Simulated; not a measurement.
Trial structure of Sn2S3, not yet relaxed:

```
Sn S
1.0
     4.59954    0.00000    0.00000
     0.00000    4.59954    0.00000
     0.00000    0.00000    7.01570
Sn S
2 3
Direct
  0.50000 0.50000 0.00000
  0.50000 0.50000 0.50000
  0.50000 0.00000 0.50000
  0.00000 0.50000 0.50000
  0.00000 0.00000 0.00000
```

Level of theory: DFT PBE, scalar-relativistic, plane waves, PAW. Settings: cutoff 420 eV, Γ-centred mesh 4×4×4 on the computed 5-atom cell, Gaussian smearing of 0.10 eV; no spin polarisation.

Energies over the elements count from the elements' standard structures at the same level, with no fitted energy shifts. The references include grey tin.

Task: What does a single point on this coarse mesh give?

Result: The pressure is 4.3 GPa (the mean over three directions, positive in compression), the largest force is 0.00 eV/Å (symmetry fixes the atoms), and the energy is +0.69 eV/atom against the elements. The shortest distance is 2.30 Å.

Task: Is it a good guess?

Result: A fair one: relaxing gains under 0.1 eV/atom (the start's value is from the coarse mesh, so the gain is rough) in 12 ionic steps and ends at +0.60 eV/atom on the finer mesh. The symmetry stays P4/mmm (No. 123). The volume per atom shrinks by 1.5 %, from 29.7 to 29.2 Å³. The shortest distance goes from 2.30 Å (Sn–S) to 2.41 Å (Sn–S). The ratio c/a of the conventional cell changes by a factor of 0.86. Conventional cell: a = 4.815 Å, c = 6.304 Å. Sn on its first site has 2 Sn at 3.15 Å, 4 S at 3.40 Å and 8 S at 3.97 Å; Sn on its second site is surrounded by 4 S at 2.41 Å and 2 Sn at 3.15 Å; S on a site of symmetry mmm is surrounded by 2 Sn at 2.41 Å, 4 S at 3.40 Å, 4 S at 3.97 Å and 4 Sn at 3.97 Å; 1 more site not described.

The last run used an 8×8×6 mesh (in the run's order of axes) for its 5-atom cell and Gaussian smearing of 0.10 eV. The cell is a metal run without spin; a magnetic state may lie lower. The reference form of S is held partly by dispersion forces, which this level lacks. The relaxation can't lower the symmetry of the start, and the grade says only how near the guess is to its own end. A structure relaxed within its symmetry needn't be a true minimum.

Wall times with 5 atoms in the input, where recorded: PBE single point, 2.2 s; PBE cell relaxation (2 runs), 19 to 40 s each. They ran on one thread of Intel Xeon Platinum 8488C (Sapphire Rapids). Launch command: `dft run input.yaml --threads 1 --pin off --max-ram 2560MiB --backend cpu --events-out ev --progress --plain --runs-dir out`. This isn't a like-for-like benchmark. The hosts were shared, so the times are rough. The program was a development build.
